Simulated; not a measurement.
Elements on the sites of an ideal fcc lattice, at a guessed lattice constant:

```
Ag Au
1.0
    -6.22867    4.15245    2.07622
     6.22867    4.15245   -2.07622
    -2.07622   -4.15245   -6.22867
Ag Au
10 10
Direct
  0.20000 0.40000 0.60000
  0.25000 0.75000 0.50000
  0.60000 0.20000 0.80000
  0.70000 0.90000 0.60000
  0.30000 0.10000 0.40000
  0.35000 0.45000 0.30000
  0.75000 0.25000 0.50000
  0.85000 0.95000 0.30000
  0.45000 0.15000 0.10000
  0.90000 0.30000 0.20000
  0.05000 0.35000 0.90000
  0.10000 0.70000 0.80000
  0.55000 0.85000 0.90000
  0.15000 0.05000 0.70000
  0.65000 0.55000 0.70000
  0.40000 0.80000 0.20000
  0.00000 0.00000 0.00000
  0.80000 0.60000 0.40000
  0.50000 0.50000 0.00000
  0.95000 0.65000 0.10000
```

Cell and atoms were relaxed without symmetry on coarser meshes and computed once more. Computed with DFT PBE, scalar-relativistic, plane waves, PAW.

Settings: cutoff 420 eV, Γ-centred mesh 6×6×5 on the computed 20-atom cell, Gaussian smearing of 0.10 eV; no spin polarisation.

The relaxation ran on 2×2×2 (shifted) and then 4×4×3 k points with a smearing of 0.1 eV, from sites shaken by 0.02 Å.

Task: What does the relaxation give?

Result: A volume of 17.88 Å³/atom and no gap on the mesh. It lies 0.05 eV/atom below the elements' standard states (static lattices, no corrections for gases). The atoms leave their sites by 0.02 Å (root mean square) and 0.04 Å at most, and the cell stretches by up to 1.0 % at fixed volume.

```xyz
20
Lattice="-6.1912 4.1964 2.0586 6.1900 4.1788 -2.0310 -2.0898 -4.2094 -6.2216" Properties=species:S:1:pos:R:3 pbc="T T T"
Ag   -0.0331   -0.0169   -4.1496
Ag    2.0600    2.0755   -4.1394
Ag   -4.1432   -0.0125   -4.1561
Ag    0.0092    4.1701   -4.1335
Ag   -2.0608   -0.0171   -2.0880
Ag   -0.0171    2.0948   -2.0742
Ag   -4.1406    2.0865   -2.0818
Ag   -0.0001    6.2650   -2.0518
Ag   -2.0689    2.0835   -0.0066
Ag   -4.1476    4.1927   -0.0075
Au   -0.0323   -2.1132   -6.2224
Au    2.0492   -0.0259   -6.1936
Au   -0.0065    2.0669   -6.2029
Au   -2.0645   -2.1117   -4.1619
Au   -2.0653    2.0776   -4.1236
Au    2.0636    4.1818   -2.0747
Au   -6.1679    4.1910    2.0329
Au   -2.0915    4.1764   -2.0582
Au   -0.0348    4.1904    0.0031
Au   -2.0768    6.2827    0.0037
```

The final mesh leaves forces up to 0.03 eV/Å and stresses up to 0.4 GPa: the relaxation ran on a coarser mesh, so the cell's shape, its bonds and its energy belong partly to that mesh.

Spin-orbit coupling is left out, which matters for the bands of heavy elements.

Cost: 2 runs of about 13 core-minutes in all (earlier runs that led there not counted), on Intel Xeon 6975P-C (Granite Rapids) (shared hosts).